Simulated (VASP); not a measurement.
Write the native input for VASP 6.6.1 that does the following.

- Task: relaxation of cell and atoms
- Functional: PBE
- Potentials or basis: VASP PAW PBE potentials, release 64 (Ge_d, Se)
- Cutoff: 520 eV
- k mesh: 8 × 8 × 3
- Occupations: gaussian, width 0.1 eV
- Spin: no spin polarisation
- Further INCAR settings: ALGO = Normal; EDIFF = 1e-06; IBRION = 2; EDIFFG = -0.01; NSW = 90; ISIF = 3

The structure of GeSe2 lies in POSCAR:

```
GeSe2
1.0
    3.7550000000      0.0000000000      0.0000000000
    0.0000000000      3.7550000000      0.0000000000
    0.0000000000      0.0000000000     12.2350000000
Ge Se
2 4
Direct
    0.0000000000      0.0000000000      0.5000000000
    0.5000000000      0.5000000000      0.0000000000
    0.0000000000      0.5000000000      0.3754801800
    0.5000000000      0.0000000000      0.6245198200
    0.0000000000      0.5000000000      0.8754801800
    0.5000000000      0.0000000000      0.1245198200
```

The cell was built by a generator and needn't be a form met in nature.

The input as run:

INCAR

```
SYSTEM = GeSe2
ALGO     = Normal         ! electronic algorithm
EDIFF    = 1E-6           ! SCF threshold, eV
EDIFFG   = -0.01          ! ionic threshold
ENCUT    = 520            ! plane-wave cutoff, eV
GGA      = PE             ! functional
IBRION   = 2              ! ionic algorithm
ISIF     = 3              ! what is computed and relaxed
ISMEAR   = 0              ! smearing method
KPAR     = 4            
LASPH    = .TRUE.         ! aspherical terms in the spheres
LCHARG   = .FALSE.        ! write CHGCAR
LREAL    = .FALSE.        ! projectors in reciprocal space
LWAVE    = .FALSE.        ! write WAVECAR
NELM     = 120            ! most SCF steps
NSW      = 90             ! ionic steps
PREC     = Accurate       ! precision mode
SIGMA    = 0.1            ! smearing width, eV
```

KPOINTS

```
k-points
0
G
  8 8 3
  0 0 0
```

Potentials or basis: VASP PAW PBE potentials, release 64 (Ge_d, Se).

Run with:

```bash
$ cat potpaw_PBE.64/Ge_d/POTCAR potpaw_PBE.64/Se/POTCAR > POTCAR
$ mpirun -np 4 vasp_std > vasp.out
```

It gave:

| Quantity | Value |
| --- | --- |
| Relaxed volume | 28.48 Å³/atom |
| Relaxed cell | a = 3.729 Å, b = 3.729 Å, c = 12.289 Å, α = 90.00°, β = 90.00°, γ = 90.00° |
| Space group after relaxing (to 0.05 Å) | P4_2/nmc (No. 137) |
| Energy gained by relaxing | 0.9 meV/atom |
| Ionic steps | 5 |
| Pressure after relaxing | 0.0 GPa |
| Largest force after relaxing | 0.004 eV/Å |
| Band gap on the k mesh | none (metal or under the smearing width) |

Caveat: this functional lacks dispersion, which binds the layers, so the pressure and a relaxed spacing across them are unreliable.

Wall time 67 s on 4 MPI ranks on Intel(R) Xeon(R) 6975P-C (Granite Rapids) (shared host), peak memory 0.34 GiB a rank.
